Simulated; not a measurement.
Computed with DFT PBE, scalar-relativistic, plane waves, PAW, and for the lanthanide a 4f-in-core norm-conserving potential. All cells share a 690 eV cutoff and Γ-centred k meshes spaced about 0.3 Å⁻¹ or finer (0.25 for metals, 2π included). No spin polarisation.

These are static total energies at zero pressure.

Compare these two cells of TmGa₃Hg₃As₂N₄, each relaxed at this level.

A.

```xyz
13
Lattice="3.3631 0.0000 0.0000 -0.0265 8.2410 0.0000 -0.3139 -2.6872 9.6086" Properties=species:S:1:pos:R:3 pbc="T T T"
Tm    0.7564    4.9447    6.6175
Ga    0.7699    0.2390    5.3596
Ga    2.4369    5.8393    4.3270
Ga    2.4487    2.4440    4.7518
Hg    1.9747    5.6917    1.8386
Hg    0.8680    1.5866    1.8277
Hg    2.4388    1.0136    8.3209
As    0.7020   -1.2239    8.9303
As    0.7767    3.1543    9.0071
N     2.4518    0.9323    6.0378
N     2.4399    4.1970    5.5208
N     0.7436    6.5953    5.0880
N     0.7683    1.8037    3.9017
```

B.

```xyz
13
Lattice="3.2138 0.0000 0.0000 1.4687 8.2521 0.0000 1.5007 0.5846 9.6899" Properties=species:S:1:pos:R:3 pbc="T T T"
Tm    3.8688    7.7728    0.4180
Ga    0.6751    2.6595    0.5974
Ga    5.3894    6.2155    8.2372
Ga    3.7781    3.3264    7.9869
Hg    3.8258    2.7817    4.0114
Hg    2.2809    5.3498    2.2370
Hg    2.2155    6.8444    5.6747
As    2.2709    7.7853    3.0002
As    3.7550    1.6242    6.2144
N     2.1707    4.3182    8.4822
N     3.8856    3.7520    2.1517
N     3.7782    7.1735    9.0666
N     2.2809    1.6687    0.0615
```

Question: Which would you expect to be lower, and how large is the difference?

Answer: A is lower, by 46 meV/atom. A has space group P1 (No. 1), 20.5 Å³/atom and no gap on its mesh; B has space group P1 (No. 1), 19.8 Å³/atom and no gap. Counting As or N atoms around Ga, Hg and Tm (for each partner element, those within 1.25 times its shortest distance or 1.15 times the sum of covalent radii, where it is the nearest in units of that sum or under 1.3; a plus sign parts groups by distance over the sum of covalent radii; a slash parts the counts of unlike sites), A has Tm 5, Ga 3/4, Hg 1/2/5 and B has Tm 3+2, Ga 3/4, Hg 2/3. The lower one is the more open, so pressure narrows the difference. In A, around Tm lie 3 N at 2.14–2.25 Å, 2 Ga at 2.98 Å and 2 As at 2.99–3.11 Å; Ga on its first site is surrounded by 3 N at 1.90–1.94 Å and 1 N at 2.14 Å; around Hg on its first site lie 1 Ga at 2.54 Å and 1 As at 2.60 Å; As on its first site has 1 Hg at 2.51 Å, 2 Hg at 2.83–2.90 Å and 1 Tm at 3.11 Å; N on its first site has 3 Ga at 1.94–1.98 Å and 1 Hg at 2.28 Å; 8 more sites not described. In B, Tm is surrounded by 3 N at 2.18–2.26 Å, 1 Ga at 2.84 Å, 2 As at 3.04–3.05 Å, 2 Tm at 3.21 Å and 2 Hg at 3.42–3.44 Å; Ga on its first site is surrounded by 3 N at 1.90–1.96 Å and 1 N at 2.10 Å; Hg on its first site has 1 N at 2.10 Å and 1 As at 2.49 Å; around As on its first site lie 1 Hg at 2.55 Å, 1 Hg at 2.84 Å and 2 Tm at 3.04–3.05 Å; N on its first site is surrounded by 3 Ga at 1.91–1.95 Å and 1 Ga at 2.10 Å; 8 more sites not described. Both come from trial cells of a structure search.

These runs have no spin–orbit coupling, which can matter for Hg. With atoms moved at random, A came back. B had no clear such test and can be a saddle point.

The lanthanide is trivalent by construction, without f bands, f moments or other valences.

Of two of the runs behind this (PBE cell relaxation; inputs of 13 atoms), the shorter took 43 min of wall time and the longer 45 min, on one thread of Intel Xeon 6975P-C (Granite Rapids). Launch command: `dft run input.yaml --threads 1 --pin off --max-ram 2816MiB --backend cpu --events-out ev --progress --plain --runs-dir out`. The hosts were shared, so the times are rough. The program was a development build.
